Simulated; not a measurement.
Structure: InGaP2, ordered on the zincblende lattice (R3m) with 4 atoms a cell, at its r2SCAN minimum. It is trigonal, R3m (No. 160); a = 4.015 Å, c = 19.755 Å in the conventional setting, 22.98 Å³ an atom. Ga is surrounded by 4 P at 2.35–2.43 Å; In is surrounded by 4 P at 2.50–2.55 Å; P is surrounded by 3 Ga at 2.43 Å and 1 In at 2.55 Å; P is surrounded by 1 Ga at 2.35 Å and 3 In at 2.50 Å.

```xyz
4
Lattice="2.0074 1.1590 6.5849 -2.0074 1.1590 6.5849 0.0000 -2.3180 6.5849" Properties=species:S:1:pos:R:3 pbc="T T T"
Ga    2.0074    1.1590    6.5805
In    0.0000    0.0000    9.8659
P     0.0000    0.0000    7.3117
P     0.0000    0.0000   17.3976
```

The questions ask for values computed with a plane-wave code on this geometry. Values at 0 K without nuclear motion; no magnetic order is allowed, and the phase may be a hypothetical one.

Question: What gap does PBE give, and where are the band edges?

Answer: With PBE the gap is 0.68 eV and direct, at Γ.

Question: How does the gap change from PBE to PBE+SOC (8×8×8)?

Answer: The PBE+SOC gap is direct at Γ: 0.65 eV. The gap differs by -0.03 eV from PBE's.

Question: How does the gap change from PBE to r2SCAN (8×8×8)?

Answer: r2SCAN gives a direct gap of 1.08 eV at Γ. The gap differs by +0.40 eV from PBE's.

Only the levels marked +SOC include spin-orbit coupling.

Cost: 5 timed runs behind this (inputs of 4 atoms) took 23 to 97 s of wall time each (median 91 s), on 2 threads of Arm Neoverse N1. Among them: PBE band structure, 23 s; r2SCAN single point, 41 s; r2SCAN relaxation, 96 s; PBE relaxation, 97 s. This isn't a like-for-like benchmark. The hosts were shared with other jobs. The program was a development build.
